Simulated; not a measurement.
## How long does this run take?

```yaml
crystal:
  lattice:
    - [4.9225593004, 0.0, 0.0]
    - [0.0, 4.9817483902, 0.0]
    - [-0.873127858, 0.0, 5.0548666457]
  atoms:
    - { symbol: Ta, position: [0.2937587533, 0.0456424913, 0.2158613752] }
    - { symbol: Ta, position: [0.7062412467, 0.5456424913, 0.2841386248] }
    - { symbol: Ta, position: [0.7062412467, 0.9543575087, 0.7841386248] }
    - { symbol: Ta, position: [0.2937587533, 0.4543575087, 0.7158613752] }
    - { symbol: "N", position: [0.4428338273, 0.7558993288, 0.4797965159] }
    - { symbol: "N", position: [0.5571661727, 0.2558993288, 0.0202034841] }
    - { symbol: "N", position: [0.5571661727, 0.2441006712, 0.5202034841] }
    - { symbol: "N", position: [0.4428338273, 0.7441006712, 0.9797965159] }
    - { symbol: O, position: [0.0620946355, 0.3258169866, 0.3467165962] }
    - { symbol: O, position: [0.9379053645, 0.8258169866, 0.1532834038] }
    - { symbol: O, position: [0.9379053645, 0.6741830134, 0.6532834038] }
    - { symbol: O, position: [0.0620946355, 0.1741830134, 0.8467165962] }
kpoints:
  mp_grid: { grid: [6, 6, 6] }
scf:
  occupations: { method: fermi_dirac, width: 0.02 }
hamiltonian:
  xc: pbe
  pseudopotentials: { kind: paw }
output:
  forces: true
  stress: true
  populations: true
  efg:
    quadrupole_moments_barn: { Ta: 3.17, "N": 0.02044, O: -0.02558 }
    contact_densities: true
  write_density: true
  write_potential: true
  elf: true
  volumetric_format: npy
relax:
  f_tol: 0.02
  max_steps: 60
```

```sh
dft run input.yaml --threads 4 --pin off --max-ram 8192MiB --backend cpu --events-out ev --progress --plain --runs-dir out
```

It runs on 4 threads of Arm Neoverse V1 (aarch64; 8 cores open to the job, memory cap 8.0 GiB, no GPU), a shared host with a load of 0.6 a core.

(1) Estimate the wall time and the peak memory.

## Answers

(1) About 45 s of wall time (2.9 min of CPU time) and 0.86 GiB. The run holds 96 valence electrons in 60 bands, about 2423 plane waves a k-point and 80 irreducible k-points, and took 27 SCF iterations, over 5 ionic steps. Times on a shared host vary by tens of per cent.
